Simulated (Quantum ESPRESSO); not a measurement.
**Cu3N under changes of volume**

One of the cells (13.936 Å³/atom); the others are scaled copies at fixed shape and fractional positions:

```
N Cu
1.0
     3.82000    0.00000    0.00000
     0.00000    3.82000    0.00000
     0.00000    0.00000    3.82000
N Cu
1 3
Direct
  0.00000 0.00000 0.00000
  0.50000 0.00000 0.00000
  0.00000 0.50000 0.00000
  0.00000 0.00000 0.50000
```

The cell was built by a generator and needn't be a form met in nature.

```yaml
Program: Quantum ESPRESSO 7.5
Functional: PBE
Potentials_or_basis: GBRV 1.5 PBE
Cutoff: 762 eV
Density_cutoff: 6095 eV
k_mesh: 12 × 12 × 12
Occupations: gaussian, width 0.05 eV
Spin: no spin polarisation
```

```tsv
volume (Å³/atom)	energy over the lowest point (meV/atom)	pressure (GPa)
13.100	27.35	9.3
13.378	13.13	6.2
13.657	4.20	3.3
13.936	0.00	0.8
14.214	0.04	-1.5
14.493	3.85	-3.6
14.772	?	?
```

Task: What does the run at 14.772 Å³/atom give?

Result: Energy over the lowest point 11.04 meV/atom; pressure -5.4 GPa.

Worked out: A Birch-Murnaghan fit of order 3 (a polynomial in V^(-2/3)) to the other rows has its minimum at 14.07 Å³/atom with B0 = V·E''(V) = 116 GPa and B' = 4.8. It gives 11.03 meV/atom at 14.772 Å³/atom, against the run's 11.04, and -dE/dV = -5.0 GPa, against -5.4.

Energies are extrapolated to zero smearing.

Caveats: the run has no spin polarisation (some runs).

Time and hardware: 7 timed runs behind this (PBE single point; inputs of 4 atoms) took 4.2 to 6.4 min of wall time each (median 5 min), on one thread of AMD EPYC 7R43 (Zen 3). Launch command: `OMP_NUM_THREADS=1 pw.x -in pw.in > pw.out`. The hosts were shared with other jobs, which can slow a run.
